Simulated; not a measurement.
# Hf started on a K site in cubic perovskite KTaO3, 40 atoms, charge 0

Computed with an electronic-structure code, DFT, PBEsol, PAW, plane waves.

Command:

```sh
dft run in.yaml --threads 8 --pin off --max-ram 118750MiB --runs-dir r --events-out ev --progress --plain --backend cuda --devices 0, --max-vram 170GiB
```

The input less its lattice and atoms (starting moments on atoms near the defect: 1 μB in all):

```yaml
crystal:
  symmetry: { detect: false }
kpoints:
  mp_grid: { grid: [1, 1, 1], shift: [0.25, 0.25, 0.25] }
hamiltonian:
  xc: pbesol
magnetization:
  spin_polarized: true
scf:
  occupations: { method: fermi_dirac, width: 0.01 }
relax:
  f_tol: 0.03
  max_steps: 80
  escape_saddle: false
  adjacent_minimum: "off"
output:
  forces: true
  eigenvalues: true
  populations: true
```

Start:

```xyz
40
Lattice="7.9709 0.0000 0.0000 0.0000 7.9709 0.0000 0.0000 0.0000 7.9709" Properties=species:S:1:pos:R:3 pbc="T T T"
K     7.9570    7.9452    7.9558
K     7.9548    7.9413    3.9835
K     0.0018    3.9808    7.9372
K     7.9401    3.9821    3.9954
K     3.9923    0.0214    0.0325
K     4.0031    7.9500    3.9585
K     3.9704    3.9861    7.9702
Hf    3.9893    3.9660    3.9512
Ta    1.9569    1.9990    2.0264
Ta    1.9863    1.9899    5.9699
Ta    2.0204    5.9848    1.9463
Ta    1.9963    5.9837    5.9541
Ta    6.0115    1.9794    1.9764
Ta    6.0024    1.9647    5.9795
Ta    6.0175    5.9882    2.0245
Ta    5.9736    6.0063    6.0174
O     1.9884    2.0203    7.9707
O     1.9596    1.9960    3.9464
O     1.9895    5.9728    0.0186
O     1.9574    5.9868    3.9600
O     5.9402    1.9694    0.0371
O     5.9561    1.9944    4.0125
O     5.9910    6.0054    0.0358
O     6.0059    5.9674    3.9873
O     0.0040    2.0158    1.9664
O     0.0209    1.9833    5.9986
O     7.9484    5.9875    2.0290
O     7.9692    5.9839    5.9532
O     3.9763    1.9820    1.9878
O     4.0006    1.9707    5.9894
O     3.9624    6.0120    1.9857
O     4.0287    5.9586    5.9737
O     1.9815    0.0084    2.0137
O     1.9789    7.9693    5.9754
O     2.0084    4.0106    1.9876
O     1.9879    3.9900    5.9865
O     5.9679    0.0154    1.9989
O     5.9969    0.0171    5.9990
O     5.9826    3.9778    1.9842
O     5.9490    3.9552    5.9882
```

Steps:

```json
{"step": "start", "energy less the first (eV)": "0.000", "largest force component (eV/Å)": "2.154"}
{"step": "1", "energy less the first (eV)": "-1.332", "largest force component (eV/Å)": "0.684"}
{"step": "2", "energy less the first (eV)": "-1.645", "largest force component (eV/Å)": "0.670"}
{"step": "3", "energy less the first (eV)": "-1.942", "largest force component (eV/Å)": "0.996"}
{"step": "4", "energy less the first (eV)": "-2.293", "largest force component (eV/Å)": "1.022"}
{"step": "5", "energy less the first (eV)": "-2.612", "largest force component (eV/Å)": "0.390"}
{"step": "6", "energy less the first (eV)": "-2.773", "largest force component (eV/Å)": "0.358"}
{"step": "7", "energy less the first (eV)": "-2.808", "largest force component (eV/Å)": "0.426"}
{"step": "8", "energy less the first (eV)": "-2.836", "largest force component (eV/Å)": "0.236"}
{"step": "9", "energy less the first (eV)": "-2.936", "largest force component (eV/Å)": "0.313"}
{"step": "10", "energy less the first (eV)": "-2.978", "largest force component (eV/Å)": "0.137"}
{"step": "11", "energy less the first (eV)": "-2.979", "largest force component (eV/Å)": "0.126"}
{"step": "12", "energy less the first (eV)": "-2.983", "largest force component (eV/Å)": "0.035"}
{"step": "13", "energy less the first (eV)": "-2.983", "largest force component (eV/Å)": "0.062"}
{"step": "14", "energy less the first (eV)": "-2.984", "largest force component (eV/Å)": "0.008"}
```

A structure on the way, about -1.64 eV from the start:

```
K Hf Ta O
1.0
     7.97088    0.00000    0.00000
     0.00000    7.97088    0.00000
     0.00000    0.00000    7.97088
K Hf Ta O
7 1 8 24
Direct
  0.99616 0.00160 0.00150
  0.99613 0.00727 0.49959
  0.99990 0.49984 0.99949
  0.00363 0.49508 0.50008
  0.50131 0.99469 0.99670
  0.50223 0.99378 0.50345
  0.49829 0.50480 0.99896
  0.51309 0.47853 0.47672
  0.25070 0.25150 0.25503
  0.24879 0.25044 0.75659
  0.25405 0.75231 0.24881
  0.24600 0.74987 0.74824
  0.75302 0.25084 0.24802
  0.74860 0.24845 0.74824
  0.75317 0.75117 0.24881
  0.74555 0.74900 0.75029
  0.25563 0.25394 0.00412
  0.27146 0.26954 0.50411
  0.25154 0.74809 0.00105
  0.26030 0.74021 0.50184
  0.74560 0.25407 0.00108
  0.73411 0.26823 0.50051
  0.74451 0.74528 0.99684
  0.72882 0.72614 0.49746
  0.00260 0.25651 0.25530
  0.99905 0.25292 0.74886
  0.99891 0.74706 0.25293
  0.99621 0.74479 0.74504
  0.50272 0.27723 0.27922
  0.49856 0.26169 0.73595
  0.50008 0.73937 0.26017
  0.49698 0.73081 0.73209
  0.25484 0.00376 0.25517
  0.25144 0.99983 0.74865
  0.27348 0.50282 0.27307
  0.26170 0.50028 0.73973
  0.74752 0.00176 0.25460
  0.74469 0.99728 0.74479
  0.73390 0.50139 0.26532
  0.72686 0.49805 0.72751
```

End:

```xyz
40
Lattice="7.9709 0.0000 0.0000 0.0000 7.9709 0.0000 0.0000 0.0000 7.9709" Properties=species:S:1:pos:R:3 pbc="T T T"
K     7.9550    7.9184    7.9530
K     0.0009    7.9578    4.0036
K     7.9632    4.0344    7.9253
K     0.0039    4.0191    4.0000
K     3.9754    7.9454    0.0180
K     3.9851    7.8588    4.0297
K     3.9808    4.0360    7.9455
Hf    3.9946    3.2155    3.6656
Ta    1.9216    1.9263    1.9142
Ta    1.9702    2.0265    5.9728
Ta    2.0172    5.9795    2.0321
Ta    1.9868    5.9931    5.9901
Ta    6.0264    1.9424    1.9269
Ta    6.0108    2.0187    5.9878
Ta    5.9629    5.9879    2.0351
Ta    5.9605    5.9860    5.9921
O     2.0489    2.0831    7.9602
O     2.1373    2.0486    3.9518
O     1.9965    5.9111    0.0340
O     1.9769    6.0566    4.0135
O     5.9216    2.0837    7.9575
O     5.8478    2.0620    3.9622
O     5.9661    5.9185    0.0323
O     5.9967    6.0594    4.0148
O     7.9702    2.1484    1.9638
O     0.0010    1.9938    5.9498
O     7.9653    5.7777    2.0116
O     7.9707    6.0744    6.0100
O     3.9783    1.8374    2.1451
O     3.9905    2.3125    5.6681
O     3.9836    6.1576    2.0111
O     3.9833    5.9607    5.9853
O     1.8374    7.9649    1.9571
O     2.0681    0.0621    6.0218
O     2.4298    3.9540    2.2940
O     1.9395    4.0235    5.9200
O     6.1155    0.0022    1.9613
O     5.8963    0.0622    6.0238
O     5.5544    3.9642    2.2717
O     6.0349    4.0256    5.9232
```

The run converged.

Time: 16 s of wall time on one NVIDIA GB200 with 8 processor threads, on a host shared with other runs; peak host memory 1.7 GiB.

**Question.** How much energy did the relaxation gain, and which atom moved most?

**Answer.** 2.98 eV in 14 steps, from a start with small random displacements (the gain also holds any tilting of the ideal host); atom 8 (Hf) moved 0.80 Å, the median atom 0.09 Å (drift of the whole cell removed).

The moment started at 1 μB and ended at 3.0 μB; no other spin state is shown. The one k point has no symmetry partners, which can distort the end along one axis.
